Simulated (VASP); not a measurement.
## From VASP inputs to the unnamed code: YP (rocksalt)

INCAR

```
ISIF = 2
LCHARG = .FALSE.
LASPH = .TRUE.
IBRION = -1
LREAL = .FALSE.
NELM = 120
NSW = 0
PREC = Accurate
ENCUT = 520
EDIFF = 1E-7
SIGMA = 0.02
ISMEAR = -1
GGA = PE
NBANDS = 15
LWAVE = .FALSE.
```

KPOINTS

```
KPOINTS created by Atomic Simulation Environment
0
Gamma
8 8 8
0 0 0
```

KPOINTS_OPT

```
special points
6
Reciprocal
0.0000000000 0.0000000000 0.0000000000 1
0.5000000000 0.0000000000 0.5000000000 1
0.5000000000 0.2500000000 0.7500000000 1
0.3750000000 0.3750000000 0.7500000000 1
0.5000000000 0.5000000000 0.5000000000 1
0.6250000000 0.2500000000 0.6250000000 1
```

POSCAR

```
Y  P
 1.0000000000000000
    -0.0000000000000000    2.8419402380467380    2.8419402380467380
     2.8419402380467380    0.0000000000000000    2.8419402380467380
     2.8419402380467380    2.8419402380467380   -0.0000000000000000
 Y   P
   1   1
Cartesian
 -0.0000000000000000 -0.0000000000000000 -0.0000000000000000
  2.8419402380467385  2.8419402380467385  2.8419402380467385
```

VASP ran with the recommended PBE PAW datasets (16 valence electrons in the cell).

Q: Translate these files to an unnamed-code input.

A: 

```yaml
crystal:
  lattice:
    - [0.0, 2.841940238, 2.841940238]
    - [2.841940238, 0.0, 2.841940238]
    - [2.841940238, 2.841940238, 0.0]
  atoms:
    - { symbol: "Y", position: [0.0, 0.0, 0.0] }
    - { symbol: P, position: [0.5, 0.5, 0.5] }
kpoints:
  mp_grid: { grid: [8, 8, 8] }
  band_path:
    path:
      - [[0.0, 0.0, 0.0], [0.5, 0.0, 0.5], [0.5, 0.25, 0.75], [0.375, 0.375, 0.75], [0.0, 0.0, 0.0], [0.5, 0.5, 0.5], [0.625, 0.25, 0.625], [0.5, 0.25, 0.75], [0.5, 0.5, 0.5], [0.375, 0.375, 0.75]]
      - [[0.625, 0.25, 0.625], [0.5, 0.0, 0.5]]
    npoints: 10
hamiltonian:
  xc: pbe
scf:
  occupations: { method: fermi_dirac, width: 0.02 }
  n_extra_bands: 4
output:
  forces: true
  stress: true
  eigenvalues: true
```

Other inputs would serve too.

```csv
,VASP,unnamed code
gap between bands v and c,-0.79 eV (bands overlap: a metal),-0.79 eV (bands overlap: a metal)
least direct gap,0.28 eV,0.28 eV
pressure,-0.7 GPa,-0.7 GPa
```

Each program uses its own PAW datasets. VASP's cell holds 16 valence electrons and the unnamed code's 16. The unnamed code's stress includes a Pulay correction; VASP's doesn't. The unnamed code solved a whole band path, VASP its corner points and band edges.

Cost: the PBE single point behind this (2 atoms in its input) needed 22 s of wall time on one MPI rank of Intel Xeon Platinum 8488C. Launch command: `mpirun -np 1 vasp_std`. The host was shared, so the time is rough.
